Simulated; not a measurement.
# Structure relaxation of SnF3

Level of theory: DFT PBE, scalar-relativistic, plane waves, PAW. Cutoff 420 eV, Γ-centred k mesh, Gaussian smearing, no spin polarisation in the final step.

The start puts SnF3 on the ReO3 structure type (Pm-3m, No. 221), with Sn in place of Re, F in place of O, at a guessed volume.

```
CELL_PARAMETERS angstrom
4.34175 0.00000 0.00000
0.00000 4.34175 0.00000
0.00000 0.00000 4.34175
ATOMIC_POSITIONS crystal
Sn 0.00000 0.00000 0.00000
F 0.50000 0.00000 0.00000
F 0.00000 0.50000 0.00000
F 0.00000 0.00000 0.50000
```

Cell and atoms relax at zero pressure; the relaxation can't lower the symmetry of the start.

Energies over the elements count from the elements' standard structures at the same level (F₂ as a molecule), with no empirical corrections.

Q: Which crystal results?

A: It keeps Pm-3m (No. 221). The result has the ReO3 structure. Conventional cell: a = 4.324 Å. Sn is coordinated by 6 F at 2.16 Å; F has 2 Sn at 2.16 Å.

Space group Pm-3m (No. 221). a = 4.324 Å, b = 4.324 Å, c = 4.324 Å, α = 90.00°, β = 90.00°, γ = 90.00°
```tsv
atom	site	symmetry	x	y	z
Sn	1a	m-3m	0.0000	0.0000	0.0000
F	3d	4/mm.m	0.5000	0.0000	0.0000
```

Q: What are its volume, energy, density and gap?

A: The volume per atom is 20.21 Å³ and the density is 3.61 g/cm³. The energy over the elements is -2.31 eV/atom. The gap on the 10×10×10 mesh is 0 eV (a metal).

The final run used a 10×10×10 mesh on its 4-atom cell and 0.10 eV smearing. For metals, differences of a few meV/atom aren't resolved. A structure relaxed within its symmetry needn't be a true minimum.

Cost: 2 runs of about 0.52 core-minutes in all, on Arm Neoverse V1 (shared hosts).